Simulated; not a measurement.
**Relaxing RbIn2**

These are results of DFT r2SCAN, scalar-relativistic, plane waves, PAW, not measurements. Cutoff 500 eV, Γ-centred k mesh, Gaussian smearing, no spin polarisation in the final step.

RbIn2 was placed on the AlB2 structure type (P6/mmm, No. 191), with Rb in place of Al, In in place of B, at a guessed volume.

```
CELL_PARAMETERS angstrom
4.47688 0.00000 0.00000
-2.23844 3.87709 0.00000
0.00000 0.00000 4.83384
ATOMIC_POSITIONS crystal
Rb 0.00000 0.00000 0.00000
In 0.33333 0.66667 0.50000
In 0.66667 0.33333 0.50000
```

Cell and atoms relax at zero pressure; the relaxation can't lower the symmetry of the start. After a coarse first stage the cell is made exact in the group found at 0.06 Å.

The zero of energy is the elements' standard structures at the same level; no fitted shifts are applied.

**Question.** What does it relax into?

**Answer.** It keeps P6/mmm (No. 191). The result has the AlB2 structure. Conventional cell: a = 4.974 Å, c = 5.656 Å. Rb is coordinated by 12 In at 4.03 Å; In is coordinated by 3 In at 2.87 Å.

Space group P6/mmm (No. 191). a = 4.974 Å, b = 4.974 Å, c = 5.656 Å, α = 90.00°, β = 90.00°, γ = 120.00°
| atom | site | symmetry | x | y | z |
| --- | --- | --- | --- | --- | --- |
| Rb | 1a | 6/mmm | 0.0000 | 0.0000 | 0.0000 |
| In | 2d | -6m2 | 0.3333 | 0.6667 | 0.5000 |

**Question.** What are its volume, energy, density and gap?

**Answer.** The volume per atom is 40.39 Å³ and the density is 4.32 g/cm³. The energy over the elements is -0.17 eV/atom and the gap on the 12×12×8 mesh is 0 eV (a metal).

The final run used a 12×12×8 mesh on its 3-atom cell and 0.10 eV smearing. The k mesh leaves about 4 meV/atom of noise in metals. Symmetry constrained the relaxation, so the result can be a saddle point. The steps took about 4 core-minutes in all.